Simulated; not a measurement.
The elements of this relaxed trial crystal are hidden behind letters.

```
lattice vectors (Å)
   4.3924    0.0000    0.0000
   0.0000    4.3924    0.0000
   0.0000    0.0000   18.5858
fractional positions
X 0.0000 0.0000 0.8321
X 0.0000 0.0000 0.1679
X 0.5000 0.5000 0.3340
X 0.0000 0.0000 0.5000
X 0.5000 0.5000 0.6660
Z 0.5000 0.5000 0.0000
Q 0.5000 0.0000 0.9149
Q 0.0000 0.5000 0.0851
Q 0.5000 0.0000 0.2510
Q 0.0000 0.5000 0.4170
Q 0.5000 0.0000 0.5830
Q 0.0000 0.5000 0.7490
```

Theory: DFT PBE, scalar-relativistic, plane waves, PAW. Plane waves to 420 eV, an 8×8×2 mesh through Γ for the 12-atom cell and 0.01 eV Gaussian smearing; no spin polarisation.

* Space group: P-4m2 (No. 115)
* Conventional cell: a = 4.392 Å, c = 18.586 Å
* Volume per atom: 29.88 Å³
* Density: 5.73 g/cm³
* Energy over the elements: −0.562 eV/atom
* Gap on the 8×8×2 mesh of the 12-atom cell: 0.20 eV

Energies are uncorrected and count from the elements' standard states at the same level.

Q: X is a d-block element of period 5, Z is a d-block element of period 6 and Q is a p-block element of period 4. Which elements are they?

A: X = Cd, Z = Hg, Q = Se, so the formula is Cd5HgSe6. Density times volume gives a mean mass of 5.73 × 29.88/1.6605 = 103.1 u per atom, and this set has 103.0 u. Cd on a site of symmetry 2mm is surrounded by 4 Se at 2.68 Å; Hg is surrounded by 4 Se at 2.71 Å; Se on its first site is surrounded by 2 Cd at 2.68 Å and 2 Hg at 2.71 Å; 4 more sites not described. Other sets within the hints have nearly the same mass, so mass alone doesn't settle it; this one was computed.

These runs have no spin–orbit coupling, which can matter for Hg. Kohn–Sham gaps at this level usually fall short of measured ones. The missing spin–orbit coupling can work the other way here. A structure relaxed within its symmetry needn't be a true minimum.

Wall time of the runs with 12 atoms in the input, where recorded: PBE single point, 37 s; PBE cell relaxation (2 runs), 3.3 to 18 min each. They ran on one thread of Intel Xeon at 2.5 GHz (Skylake/Cascade Lake). Launch command: `dft run input.yaml --threads 1 --pin off --max-ram 2560MiB --backend cpu --events-out ev --progress --plain --runs-dir out`. This isn't a like-for-like benchmark. The hosts were shared, and the program was a development build.
